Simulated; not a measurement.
Level of theory: DFT PBE, scalar-relativistic, plane waves, PAW. All cells share a 420 eV cutoff and Γ-centred k meshes spaced at most about 0.3 Å⁻¹ (about 0.25 or finer for metals, 2π included). No spin polarisation.

All energies are static (0 K, no zero-point motion).

Two relaxed structures of Ga6GeTe:

A.

```
CELL_PARAMETERS angstrom
5.27144 0.00000 0.00000
-2.63243 5.72217 0.00000
-2.47378 -1.40428 5.83593
ATOMIC_POSITIONS crystal
Ga 0.22710 0.45509 0.98352
Ga 0.56012 0.94960 0.20303
Ga 0.66384 0.76275 0.55591
Ga 0.41946 0.04935 0.79636
Ga 0.34728 0.23799 0.44362
Ga 0.78770 0.54480 0.01720
Ge 0.98887 0.00001 0.99980
Te 0.00563 0.50042 0.50056
```

B.

```
CELL_PARAMETERS angstrom
4.30275 0.00000 0.00000
0.00000 4.30275 0.00000
0.00000 0.00000 9.16786
ATOMIC_POSITIONS crystal
Ga 0.00000 0.50000 0.77077
Ga 0.00000 0.00000 0.50000
Ga 0.50000 0.00000 0.77077
Ga 0.50000 0.50000 0.00000
Ga 0.00000 0.50000 0.22923
Ga 0.50000 0.00000 0.22923
Ge 0.00000 0.00000 0.00000
Te 0.50000 0.50000 0.50000
```

Question: Which would you expect to be lower, and how large is the difference?

Answer: A is lower, by 39 meV/atom. A has space group P1 (No. 1), 22.0 Å³/atom and no gap on its mesh; B has space group P4/mmm (No. 123), 21.2 Å³/atom and no gap. Counting Ga atoms around Ge and Te (those within 1.25 times the shortest such distance or 1.15 times the sum of covalent radii, 1.27 where that leaves under three; the shortest distance is added where it exceeds 1.18 times the sum of covalent radii), A has Ge 8, Te 8 and B has Ge 12 from 3.0 Å, Te 12. The lower one is the more open, so pressure narrows the difference. Even the lower one lies +0.03 eV/atom against the reference forms of the elements (uncorrected), so neither is stable at this level. Origin: A, invented, then shaken at random and relaxed again; B, invented.

These runs have no spin–orbit coupling, which can matter for Te. Cells relaxed within their symmetry can be saddle points.
